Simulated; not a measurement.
Computed with DFT PBE, scalar-relativistic, plane waves, PAW. Settings: cutoff 420 eV, Γ-centred meshes spaced at most about 0.3 Å⁻¹, and about 0.25 Å⁻¹ or finer for metals (2π included), Gaussian smearing. No spin polarisation in the final relaxations.

Temperature and zero-point effects are left out. All come from trial cells, and lower structures may exist.

Problem. Order these relaxed structures of Mg3GeN by energy, lowest first, with the energy over the lowest of them.
A.

```
Mg Ge N
1.0
     4.19702    0.00000    0.00000
    -2.09851    3.63472    0.00000
     0.00000    0.00000    5.93325
Mg Ge N
3 1 1
Cartesian
  0.0000 0.0000 4.6553
  0.0000 0.0000 1.2780
  2.0985 1.2116 2.9666
  0.0000 2.4231 2.9666
  2.0985 1.2116 0.0000
```

B.

```
Mg Ge N
1.0
     4.27642    0.00000    0.00000
     0.00000    4.27642    0.00000
     0.00000    0.00000    4.27642
Mg Ge N
3 1 1
Cartesian
  2.1382 0.0000 0.0000
  0.0000 2.1382 0.0000
  0.0000 0.0000 2.1382
  2.1382 2.1382 2.1382
  0.0000 0.0000 0.0000
```

C.

```
Mg Ge N
1.0
     5.63532    0.00000    0.00000
    -2.81766    4.88033    0.00000
     0.00000    0.00000    3.91478
Mg Ge N
3 1 1
Direct
  0.50000 0.00000 0.50000
  0.00000 0.50000 0.50000
  0.50000 0.50000 0.50000
  0.00000 0.00000 0.00000
  0.00000 0.00000 0.50000
```

Solution. B (0 meV/atom), A (922 meV/atom), C (960 meV/atom). Forms: B antiperovskite type, Pm-3m; A P-6m2; C P6/mmm.

A magnetic state wasn't ruled out in cells without spin, among them Pm-3m, P-6m2. Cells relaxed within their symmetry can be saddle points. Some types were kept out of the candidates beforehand, so the set may lack a known form.

Run times: 3 of the runs behind this (PBE cell relaxation; inputs of 5 atoms) took 27 s to 2.2 min of wall time each, on one thread of Arm Neoverse V2. Launch command: `dft run input.yaml --threads 1 --pin off --max-ram 2560MiB --backend cpu --events-out ev --progress --plain --runs-dir out`. The hosts were shared with other jobs. The program was a development build.
